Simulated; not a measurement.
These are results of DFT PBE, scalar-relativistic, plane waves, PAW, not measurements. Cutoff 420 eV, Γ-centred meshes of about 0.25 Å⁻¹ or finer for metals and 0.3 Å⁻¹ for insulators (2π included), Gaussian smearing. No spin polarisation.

These are static total energies at zero pressure.

Two forms of Ir₄W were relaxed alike.

A.

```
CELL_PARAMETERS angstrom
3.29901 0.00000 0.00000
0.00000 3.29901 0.00000
0.00000 0.00000 7.77437
ATOMIC_POSITIONS crystal
Ir 0.00000 0.00000 0.15499
Ir 0.00000 0.00000 0.84501
Ir 0.50000 0.50000 0.67137
Ir 0.50000 0.50000 0.32863
W 0.00000 0.00000 0.50000
```

B.

```
CELL_PARAMETERS angstrom
3.83280 0.00000 0.00000
0.00000 3.83280 0.00000
0.00000 0.00000 5.96658
ATOMIC_POSITIONS crystal
Ir 0.00000 0.50000 0.20971
Ir 0.50000 0.00000 0.79029
Ir 0.00000 0.50000 0.79029
Ir 0.50000 0.00000 0.20971
W 0.00000 0.00000 0.50000
```

Question: Which form is favoured at zero pressure, and by what margin per atom?

Answer: B is lower, by 12 meV/atom. A has space group P4/mmm (No. 123), 16.9 Å³/atom and no gap on its mesh; B has space group P4/mmm (No. 123), 17.5 Å³/atom and no gap. Counting all near atoms (those within 1.25 times the shortest distance at each site; a plus sign parts nearer from farther groups; a slash parts the counts of unlike sites), A has Ir 1+5/9+4, W 10+4 and B has Ir 7, W 8. The lower one is the more open, so pressure narrows the difference. Even the lower one lies +0.55 eV/atom against the reference forms of the elements (uncorrected), so neither is stable at this level. In A, around Ir on its first site lie 1 Ir at 2.41 Å, 1 W at 2.68 Å and 4 Ir at 2.70 Å; around Ir on its second site lie 5 Ir at 2.66–2.70 Å, 4 W at 2.69 Å and 4 Ir at 3.30 Å; W has 10 Ir at 2.68–2.69 Å and 4 W at 3.30 Å. In B, around Ir lie 1 Ir at 2.50 Å, 2 W at 2.58 Å and 4 Ir at 2.71 Å; W has 8 Ir at 2.58 Å. Both come from trial cells of a structure search, whose lowest cell (P4/mmm, 17.5 Å³/atom) lies 89 meV/atom below the lower of the two.

The k mesh leaves some 4 meV/atom of noise in the energy of each metallic cell. Spin–orbit coupling, which can matter for Ir and W, is left out. Trial moments fell under 0.15 μB along the way in P4/mmm; another start might hold them. Cells relaxed within their symmetry can be saddle points. Some candidate types were left out of the draw beforehand, so a known form may be missing.

Wall-clock times with 5 atoms in the input, where recorded: PBE single point (2 runs), 12 to 13 s each; PBE cell relaxation (3 runs), 51 to 61 s each. They ran on one thread of Intel Xeon Platinum 8375C (Ice Lake). Launch command: `dft run input.yaml --threads 1 --pin off --max-ram 2560MiB --backend cpu --events-out ev --progress --plain --runs-dir out`. This isn't a like-for-like benchmark. The hosts were shared, and the program was a development build.
